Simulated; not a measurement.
Method: DFT PBE, scalar-relativistic, plane waves, PAW. Several structures of CsSi4Sb2 were relaxed, and the powder pattern of one of them was computed from 10° to 70° in 2θ (λ = 1.5406 Å; lines under 1 % are left out).

Cu Kα1 powder pattern (kinematic, no thermal factors).
2θ (°) (relative intensity): 17.48 (14), 22.44 (15), 27.00 (100), 27.45 (8), 29.87 (30), 31.95 (34), 35.38 (8), 36.65 (24), 37.68 (7), 41.02 (4), 42.62 (13), 44.30 (29), 45.81 (8), 48.41 (6), 51.29 (19), 51.59 (2), 52.91 (6), 53.98 (37), 55.66 (11), 56.27 (2), 56.66 (3), 60.04 (2), 60.76 (3), 62.06 (2), 64.34 (2), 66.19 (2), 66.54 (1), 66.79 (5), 69.64 (1)

Question: Which structure gives it?
A.

Space group P2/m (No. 10). a = 6.316 Å, b = 3.742 Å, c = 7.562 Å, α = 90.00°, β = 96.73°, γ = 90.00°
```json
{"atom": "Cs", "site": "1c", "symmetry": "2/m", "x": "0.0000", "y": "0.0000", "z": "0.5000"}
{"atom": "Si", "site": "2n", "symmetry": "m", "x": "0.3409", "y": "0.5000", "z": "0.8875"}
{"atom": "Si", "site": "2m", "symmetry": "m", "x": "0.4408", "y": "0.0000", "z": "0.2074"}
{"atom": "Sb", "site": "1h", "symmetry": "2/m", "x": "0.5000", "y": "0.5000", "z": "0.5000"}
{"atom": "Sb", "site": "1a", "symmetry": "2/m", "x": "0.0000", "y": "0.0000", "z": "0.0000"}
```

B.

Space group I-4 (No. 82). a = 5.598 Å, b = 5.598 Å, c = 11.955 Å, α = 90.00°, β = 90.00°, γ = 90.00°
| atom | site | symmetry | x | y | z |
| --- | --- | --- | --- | --- | --- |
| Cs | 2a | -4.. | 0.0000 | 0.0000 | 0.0000 |
| Si | 8g | 1 | 0.0581 | 0.7842 | 0.2887 |
| Sb | 2d | -4.. | 0.5000 | 0.0000 | 0.2500 |
| Sb | 2b | -4.. | 0.5000 | 0.5000 | 0.0000 |

C.

Space group I4/mmm (No. 139). a = 7.271 Å, b = 7.271 Å, c = 7.661 Å, α = 90.00°, β = 90.00°, γ = 90.00°
| atom | site | symmetry | x | y | z |
| --- | --- | --- | --- | --- | --- |
| Cs | 2a | 4/mmm | 0.0000 | 0.0000 | 0.0000 |
| Si | 8j | m2m. | 0.0000 | 0.2299 | 0.5000 |
| Sb | 4d | -4m2 | 0.5000 | 0.0000 | 0.2500 |

D.

Space group Fmmm (No. 69). a = 7.642 Å, b = 9.392 Å, c = 11.101 Å, α = 90.00°, β = 90.00°, γ = 90.00°
| atom | site | symmetry | x | y | z |
| --- | --- | --- | --- | --- | --- |
| Cs | 4a | mmm | 0.0000 | 0.0000 | 0.0000 |
| Si | 16m | m.. | 0.5000 | 0.1243 | 0.1077 |
| Sb | 8f | 222 | 0.7500 | 0.2500 | 0.2500 |

Answer: B. Its strongest line, at 2θ = 27.00°, has d = λ/(2 sin θ) = 3.300 Å and is the (1 1 2) reflection of the conventional I-4 cell with a = 5.598 Å, c = 11.955 Å. The others have their strongest lines at 27.7° (A); 29.0° (C); 24.8° (D).

The cells needn't be stable.
